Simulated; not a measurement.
Method: DFT PBE, scalar-relativistic, plane waves, PAW. All cells share a 420 eV cutoff and Γ-centred k meshes spaced at most about 0.3 Å⁻¹ (about 0.25 or finer for metals, 2π included). No spin polarisation.

These are static total energies at zero pressure.

Two forms of Be₂SbP₃ were relaxed alike.

A.

```
CELL_PARAMETERS angstrom
6.73909 0.00000 0.00000
-3.36955 5.83622 0.00000
0.00000 0.00000 5.35977
ATOMIC_POSITIONS crystal
Be 0.00000 0.00000 0.00000
Be 0.00000 0.50000 0.00000
Be 0.50000 0.00000 0.00000
Be 0.50000 0.50000 0.00000
Sb 0.66667 0.33333 0.56120
Sb 0.33333 0.66667 0.43879
P 0.82345 0.17655 0.19570
P 0.82345 0.64689 0.19570
P 0.35311 0.17655 0.19570
P 0.64689 0.82345 0.80430
P 0.17655 0.82345 0.80430
P 0.17655 0.35311 0.80430
```

B.

```
CELL_PARAMETERS angstrom
3.62249 0.00000 0.00000
1.73551 5.16367 0.00000
1.27612 1.20846 5.80362
ATOMIC_POSITIONS crystal
Be 0.55841 0.70649 0.07653
Be 0.44109 0.39649 0.87750
Sb 0.03491 0.25766 0.58908
P 0.96285 0.86543 0.21997
P 0.07062 0.79566 0.83959
P 0.93212 0.28970 0.08590
```

Question: Which would you expect to be lower, and how large is the difference?

Answer: B is lower, by 183 meV/atom. A has space group P-3m1 (No. 164), 17.6 Å³/atom and no gap on its mesh; B has space group P1 (No. 1), 18.1 Å³/atom and no gap. The shortest distance is 2.16 Å (Be–P) in A and 2.14 Å (Be–P) in B. B holds P–P units of three or more atoms (shortest 2.22 Å); in A the shortest P–P distance is 2.94 Å. Even the lower one lies +0.08 eV/atom against the reference forms of the elements (uncorrected), so neither is stable at this level. In A, Be on a site of symmetry -3m is surrounded by 6 P at 2.31 Å; Sb has 3 P at 2.68 Å and 3 Be at 3.05 Å; P is surrounded by 2 Be at 2.16 Å, 1 Be at 2.31 Å and 1 Sb at 2.68 Å; 1 more site not described. In B, Be on its first site is surrounded by 5 P at 2.14–2.36 Å and 1 Be at 2.49 Å; around Sb lie 1 Be at 2.51 Å, 1 P at 2.56 Å, 1 Be at 2.87 Å and 2 P at 3.00–3.11 Å; P on its first site is surrounded by 1 Be at 2.14 Å, 1 P at 2.22 Å, 1 Be at 2.32 Å and 1 P at 2.36 Å; 3 more sites not described. Origin: A, invented; B, invented, then shaken at random and relaxed again. The lowest form computed isn't among them: it has space group P1 (No. 1), 18.8 Å³/atom and lies 139 meV/atom below the best shown.

Weakly bound directions are ill-defined at this level, which has no dispersion term (P-3m1), and this can change margins and order among such cells. Spin–orbit coupling, which can matter for Sb, is left out. Cells relaxed within their symmetry can be saddle points. Some types were kept out of the candidates beforehand, so the set may lack a known form.
